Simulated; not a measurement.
Could Li$_{2}$ClF exist in this structure?

Plane-wave DFT with scalar-relativistic PAW potentials. The crystal relaxes under PBE to P3m1 with a = 3.556 Å, c = 5.678 Å, 15.55 Å³/atom. No spin polarisation. The structure is a made-up candidate, not known to be the stable one.

```yaml
crystal:
  lattice:
    - [3.55636, 0.00000, 0.00000]
    - [-1.77818, 3.07990, 0.00000]
    - [0.00000, 0.00000, 5.67764]
  atoms:
    - { symbol: Li, position: [0.33333, 0.66667, 0.42156] }
    - { symbol: Li, position: [0.66667, 0.33333, 0.82667] }
    - { symbol: Cl, position: [0.33333, 0.66667, 0.99756] }
    - { symbol: F, position: [0.66667, 0.33333, 0.50421] }
```

Task: Test it against the elements, against displacements at the zone centre and against strain.

Result:
- Energy over the elements: -2.323 eV/atom (PBE, standard states in the same functional, gases uncorrected)
- Optical modes at Γ: all 9 real, 110 to 518 cm⁻¹ (PBE, without the LO-TO term)
- Least eigenvalue of the elastic tensor: 7 GPa (PBE)

It passes all three tests. So it is a local minimum against everything tried and bound against the elements. Modes at other wave vectors, other structures and decomposition into other compounds weren't tested here.

Cost: 6 timed runs behind this needed 3.3 s to 4.1 min of wall time each (median 11 s), on one thread (processor not recorded). Among them: PBE cell relaxation (4 atoms), 17 s; PBE phonon run, 71 s; PBE elastic-constant run (4 atoms), 4.1 min. Each time covers all that its run computed. The program was a development build.
